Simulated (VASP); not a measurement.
# GaAs (R3m) in VASP: single point with HSE06

Aim: the single point of GaAs with HSE06.

Everything below comes from runs of VASP 6.6.1. Logs are shortened: lines on timing, memory, paths and dates and some standing lists are left out, and cuts for length are marked.

### 1 The structure

Symmetry: R3m, No. 160, trigonal system. The conventional cell has a = 4.059 Å, b = 4.059 Å, c = 10.172 Å, α = 90.00°, β = 90.00°, γ = 120.00°. Around Ga (site symmetry 3m) lie 4 As at 2.50 to 2.52 Å. As (site symmetry 3m) is surrounded by 4 Ga at 2.50 to 2.52 Å.

The cell was built by a generator and isn't the measured one.

### 2 Single point, HSE06

POSCAR

```
GaAs
1.0
    0.0439677779      2.9144355555      2.9144355555
    2.9144355555      0.0439677779      2.9144355555
    2.9144355555      2.9144355555      0.0439677779
Ga As
1 1
Direct
    0.0008924000      0.0008924000      0.0008924000
    0.2491080000      0.2491080000      0.2491080000
```

INCAR.step1

```
SYSTEM = GaAs
  PREC = Accurate
  ENCUT = 520
  EDIFF = 1E-5
  ISMEAR = 0
  SIGMA = 0.02
  LREAL = .False.
  LASPH = .True.
  NELM = 80
  ALGO = Normal
  ISIF = 2
  LWAVE = .True.
  NBANDS = 16
  GGA = PE
```

INCAR.step2

```
SYSTEM = GaAs
  PREC = Accurate
  ENCUT = 520
  EDIFF = 1E-7
  ISMEAR = 0
  SIGMA = 0.02
  LREAL = .False.
  LASPH = .True.
  NELM = 80
  ALGO = Normal
  ISIF = 2
  LWAVE = .False.
  LCHARG = .True.
  GGA = PE
  LHFCALC = .True.
  HFSCREEN = 0.2
  PRECFOCK = Fast
  LELF = .True.
  LVHAR = .True.
  NBANDS = 16
  ISTART = 1
```

KPOINTS

```
Automatic mesh
0
Gamma
  6 6 6
  0 0 0
```

Potentials or basis: VASP PAW PBE potentials, release 64 (Ga_d, As).

Run with:

```sh
cat potpaw_PBE.64/Ga_d/POTCAR potpaw_PBE.64/As/POTCAR > POTCAR
cp INCAR.step1 INCAR
mpirun -np 1 vasp_std > vasp.out
cp INCAR.step2 INCAR
mpirun -np 1 vasp_std > vasp.out
```

OUTCAR:

```text
SYSTEM = GaAs
   PREC = Accurate
   ENCUT = 520
   EDIFF = 1E-7
   ISMEAR = 0
   LREAL = .False.
   LASPH = .True.
   NELM = 80
   ISIF = 2
   GGA = PE
   LHFCALC = .True.
   HFSCREEN = 0.2
   PRECFOCK = Fast
   ISTART = 1

 ion  position               nearest neighbor table
   1  0.001  0.001  0.001-   2 2.50   2 2.50   2 2.50   2 2.52
   2  0.249  0.249  0.249-   1 2.50   1 2.50   1 2.50   1 2.52

  LATTYP: Found a trigonal (rhomboedric) cell.
 ALAT       =     4.1218687970
 COS(alpha) =     0.5150275984

  Lattice vectors:

 A1 = (   0.0439677779,   2.9144355555,   2.9144355555)
 A2 = (   2.9144355555,   0.0439677779,   2.9144355555)
 A3 = (   2.9144355555,   2.9144355555,   0.0439677779)

Analysis of symmetry for initial positions (statically):
=====================================================================
 Subroutine PRICEL returns:
 Original cell was already a primitive cell.

 Routine SETGRP: Setting up the symmetry group for a
 trigonal (rhombohedral) supercell.

 Subroutine GETGRP returns: Found  6 space group operations
 (whereof  6 operations were pure point group operations)
 out of a pool of 12 trial point group operations.

The static configuration has the point symmetry C_3v.

Analysis of symmetry for dynamics (positions and initial velocities):
=====================================================================
 Subroutine PRICEL returns:
 Original cell was already a primitive cell.

 Routine SETGRP: Setting up the symmetry group for a
 trigonal (rhombohedral) supercell.

 Subroutine GETGRP returns: Found  6 space group operations
 (whereof  6 operations were pure point group operations)
 out of a pool of 12 trial point group operations.

The dynamic configuration has the point symmetry C_3v.

 Subroutine INISYM returns: Found  6 space group operations
 (whereof  6 operations are pure point group operations),
 and found     1 'primitive' translations

----------------------------------------------------------------------------------------

                                     Primitive cell

  volume of cell :      48.3898

  direct lattice vectors                    reciprocal lattice vectors
     0.043967778  2.914435555  2.914435555    -0.175491716  0.172883559  0.172883559
     2.914435555  0.043967778  2.914435555     0.172883559 -0.175491716  0.172883559
     2.914435555  2.914435555  0.043967778     0.172883559  0.172883559 -0.175491716

  length of vectors
     4.121868797  4.121868797  4.121868797     0.300956462  0.300956462  0.300956462

  position of ions in fractional coordinates (direct lattice)
     0.000892400  0.000892400  0.000892400
     0.249108000  0.249108000  0.249108000

  ion indices of the primitive-cell ions
   primitive index   ion index
                 1           1
                 2           2

----------------------------------------------------------------------------------------

 KPOINTS: Automatic mesh

Automatic generation of k-mesh.
 Grid dimensions read from file:
 generate k-points for:    6    6    6

 Generating k-lattice:

  Cartesian coordinates                     Fractional coordinates (reciprocal lattice)
    -0.029248619  0.028813926  0.028813926     0.166666667 -0.000000000 -0.000000000
     0.028813926 -0.029248619  0.028813926    -0.000000000  0.166666667 -0.000000000
     0.028813926  0.028813926 -0.029248619    -0.000000000 -0.000000000  0.166666667

  Length of vectors
     0.050159410  0.050159410  0.050159410

  Shift w.r.t. Gamma in fractional coordinates (k-lattice)
     0.000000000  0.000000000  0.000000000

 Subroutine IBZKPT returns following result:
 ===========================================

 Found     32 irreducible k-points:

 Following reciprocal coordinates:
            Coordinates               Weight
  0.000000  0.000000  0.000000      1.000000
  0.166667  0.000000  0.000000      6.000000
  0.333333  0.000000 -0.000000      6.000000
  0.500000 -0.000000 -0.000000      3.000000
  0.166667  0.166667  0.000000      6.000000
  0.333333  0.166667 -0.000000     12.000000
[... 16 lines left out ...]
  0.500000  0.500000  0.166667      6.000000
 -0.333333  0.500000  0.166667     12.000000
 [... further k-points ...]
   k-points           NKPTS =     32   k-points in BZ     NKDIM =    216   number of bands    NBANDS=     16
   number of dos      NEDOS =    301   number of ions     NIONS =      2
   total plane-waves  NPLWV =  32768
   dimension x,y,z NGX =    32 NGY =   32 NGZ =   32
   dimension x,y,z NGXF=    64 NGYF=   64 NGZF=   64
   ions per type =               1   1
   NGX,Y,Z   is equivalent  to a cutoff of  12.91, 12.91, 12.91 a.u.
   NGXF,Y,Z  is equivalent  to a cutoff of  25.81, 25.81, 25.81 a.u.
 SYSTEM =  GaAs
   PREC   = accura    normal or accurate (medium, high low for compatibility)
   ISTART =      1    job   : 0-new  1-cont  2-samecut
   ICHARG =      0    charge: 1-file 2-atom 10-const
   ISPIN  =      1    spin polarized calculation?
   LNONCOLLINEAR =      F non collinear calculations
   LSORBIT =      F    spin-orbit coupling
   LASPH  =      T    aspherical Exc in radial PAW
   ENCUT  =  520.0 eV  38.22 Ry    6.18 a.u.   7.66  7.66  7.66*2*pi/ulx,y,z
   NELM   =     80;   NELMIN=  2; NELMDL=  0     # of ELM steps
   EDIFF  = 0.1E-06   stopping-criterion for ELM
   LREAL  =      F    real-space projection
   EDIFFG = 0.1E-05   stopping-criterion for IOM
   NSW    =      0    number of steps for IOM
   IBRION =     -1    ionic relax: 0-MD 1-quasi-New 2-CG
   NFREE  =      0    steps in history (QN), initial steepest desc. (CG)
   ISIF   =      2    stress and relaxation
   ISYM   =      3    0-nonsym 1-usesym 2-fastsym
   POTIM  = 0.5000    time-step for ionic-motion
   TEBEG  =    0.0;   TEEND  =   0.0 temperature during run
   PSTRESS=    0.0 pullay stress
   NELECT =      18.0000    total number of electrons
   NUPDOWN=      -1.0000    fix difference up-down
   EMIN   =  10.00;   EMAX   =-10.00  energy-range for DOS
   EFERMI =   0.00;   METHOD = LEGACY
   ISMEAR =     0;   SIGMA  =   0.02  broadening in eV -4-tet -1-fermi 0-gaus
   EFERMI_NEDOS =   21; number of points for ismear=-14 and -15
   IALGO  =     38    algorithm
   IMIX   =      1    mixing-type and parameters
     AMIX     =   0.40;   BMIX     =  1.00
     AMIX_MAG =   1.60;   BMIX_MAG =  1.00
  volume/ion in A,a.u.               =      24.19       163.28
  Fermi-wavevector in a.u.,A,eV,Ry     =   1.177374  2.224915 18.860533  1.386210
  Thomas-Fermi vector in A             =   2.313722
   LORBIT       =      0    0 simple, 1 ext, 2 COOP (PROOUT), +10 PAW based schemes
   GGA     = PE    functional components
   LHFCALC =     T    Hartree Fock is set to
   PRECFOCK=fast      Normal, Fast or Accurate (Low or Medium for compatibility)
   ENCUT4O =  -1.0   cutoff for four orbital integrals eV
   NKREDX  =     1    reduce k-point grid by
   NKREDY  =     1    reduce k-point grid by
   NKREDZ  =     1    reduce k-point grid by
   AEXX    =    0.2500 exact exchange contribution
   HFSCREEN=    0.2000 screening length (either q_TF or 0.3 A-1)
   HFSCREENC=   0.2000 screening length for correlation (either q_TF or 0.3 A-1)
   ENCUTFOCK=  -1.0 apply spherical cutoff to Coloumb kernel
   IVDW    =     0    specifies the selected vdW correction
   LEPSILON=     F    determine dielectric tensor
   LRPA    =     F    only Hartree local field effects (RPA)
 non-spin polarized calculation
 Gauss-broadening in eV      SIGMA  =   0.02
  energy-cutoff  :      520.00
  volume of cell :       48.39
 maximum number of plane-waves:      1319
 NGX is ok and might be reduce to    32
  NGX = 18; NGY = 18; NGZ = 18

 number of electron      17.9999994 magnetization

 Free energy of the ion-electron system (eV)
  ---------------------------------------------------
  ext. energy  EPLUGINS =         0.00000000
  ---------------------------------------------------
  free energy    TOTEN  =        -9.84011026 eV

  energy without entropy =       -9.84011026  energy(sigma->0) =       -9.84011026

 E-fermi :   3.0262     XC(G=0):  -7.7159

 val. band max:        2.9447562183   @ k =   0.0000   0.0000   0.0000
 cond. band min:       3.7312889104   @ k =   0.0000   0.0000   0.0000
 fundamental gap:      0.7865326922
 Fermi energy:         3.0262061470

 k-point     1 :       0.0000    0.0000    0.0000
  band No.  band energies     occupation
      1     -14.4158      2.00000
      2     -14.4158      2.00000
      3     -14.4150      2.00000
      4     -14.3496      2.00000
      5     -14.3496      2.00000
      6     -10.5794      2.00000
[... 8 lines left out ...]
     15      13.8111      0.00000
     16      13.8111      0.00000

 k-point     2 :       0.1667    0.0000    0.0000
  band No.  band energies     occupation
      1     -14.4262      2.00000
      2     -14.4115      2.00000
      3     -14.4107      2.00000
      4     -14.3499      2.00000
      5     -14.3495      2.00000
      6     -10.2618      2.00000
[... 8 lines left out ...]
     15      12.7094      0.00000
     16      12.8006      0.00000

 k-point     3 :       0.3333    0.0000   -0.0000
  band No.  band energies     occupation
      1     -14.4466      2.00000
      2     -14.4042      2.00000
      3     -14.4032      2.00000
      4     -14.3494      2.00000
      5     -14.3479      2.00000
      6      -9.4404      2.00000
[... 8 lines left out ...]
     15      13.2221      0.00000
     16      13.5272      0.00000

 k-point     4 :       0.5000   -0.0000   -0.0000
  band No.  band energies     occupation
      1     -14.4565      2.00000
      2     -14.4013      2.00000
      3     -14.4001      2.00000
      4     -14.3484      2.00000
      5     -14.3464      2.00000
      6      -8.8402      2.00000
[... 8 lines left out ...]
     15      15.3053      0.00000
     16      15.8411      0.00000
[... 324 lines left out ...]
 k-point    22 :      -0.1667    0.3333    0.1667
  band No.  band energies     occupation
      1     -14.4622      2.00000
      2     -14.3960      2.00000
      3     -14.3909      2.00000
      4     -14.3564      2.00000
      5     -14.3452      2.00000
      6      -8.7825      2.00000
[... 8 lines left out ...]
     15      14.9093      0.00000
     16      16.8117      0.00000

 k-point    23 :       0.5000    0.5000    0.1667
  band No.  band energies     occupation
      1     -14.4711      2.00000
      2     -14.3868      2.00000
      3     -14.3865      2.00000
      4     -14.3614      2.00000
      5     -14.3433      2.00000
      6      -8.4126      2.00000
[... 8 lines left out ...]
     15      15.8337      0.00000
     16      16.3143      0.00000

 k-point    24 :      -0.3333    0.5000    0.1667
  band No.  band energies     occupation
      1     -14.4722      2.00000
      2     -14.3905      2.00000
      3     -14.3825      2.00000
      4     -14.3600      2.00000
      5     -14.3445      2.00000
      6      -8.1085      2.00000
[... 8 lines left out ...]
     15      15.8337      0.00000
     16      16.9407      0.00000

 [... further k-points ...]

------------------------ aborting loop because EDIFF is reached ----------------------------------------

  FORCE on cell =-STRESS in cart. coord.  units (eV):
  Direction    XX          YY          ZZ          XY          YZ          ZX
  --------------------------------------------------------------------------------------
  -------------------------------------------------------------------------------------
  Total       -1.0741527     -1.0741527     -1.0741527     -0.2423850     -0.2423850     -0.2423850
  in kB      -35.5650302    -35.5650302    -35.5650302     -8.0253297     -8.0253297     -8.0253297
  external PRESSURE =     -35.5650302 kB  Pullay stress =       0.0000000 kB

 VOLUME and BASIS-vectors are now :
 -----------------------------------------------------------------------------
  energy-cutoff  :      520.00
  volume of cell :       48.39
      direct lattice vectors                 reciprocal lattice vectors
     0.043967778  2.914435555  2.914435555    -0.175491716  0.172883559  0.172883559
     2.914435555  0.043967778  2.914435555     0.172883559 -0.175491716  0.172883559
     2.914435555  2.914435555  0.043967778     0.172883559  0.172883559 -0.175491716

 POSITION                                       TOTAL-FORCE (eV/Angst)
 -----------------------------------------------------------------------------------
      0.00524      0.00524      0.00524        -0.015076     -0.015076     -0.015076
      1.46297      1.46297      1.46297         0.015076      0.015076      0.015076
 -----------------------------------------------------------------------------------
    total drift:                                0.000211      0.000214      0.000233

  FREE ENERGIE OF THE ION-ELECTRON SYSTEM (eV)
  ---------------------------------------------------
  free  energy   TOTEN  =        -9.8401102586 eV

  energy  without entropy=       -9.8401102586  energy(sigma->0) =       -9.84011026
```

Run time: 29 min. Hardware: 1 thread of AMD EPYC 9R45 (Zen 5), shared host; peak memory 0.29 GiB.

Results:

```
Free energy            : -9.8401 eV
Pressure               : -3.6 GPa
Largest force          : 0.026 eV/Å
Band gap on the k mesh : 0.79 eV, direct
```

Forces on the atoms (eV/Å):
```
Ga  -0.015 -0.015 -0.015
As   0.015  0.015  0.015
```

Stress tensor (GPa, compression positive):
```
-3.56 -0.80 -0.80
-0.80 -3.56 -0.80
-0.80 -0.80 -3.56
```

Caveat: the PAW data sets were made with another functional, which shifts forces and pressure a little.
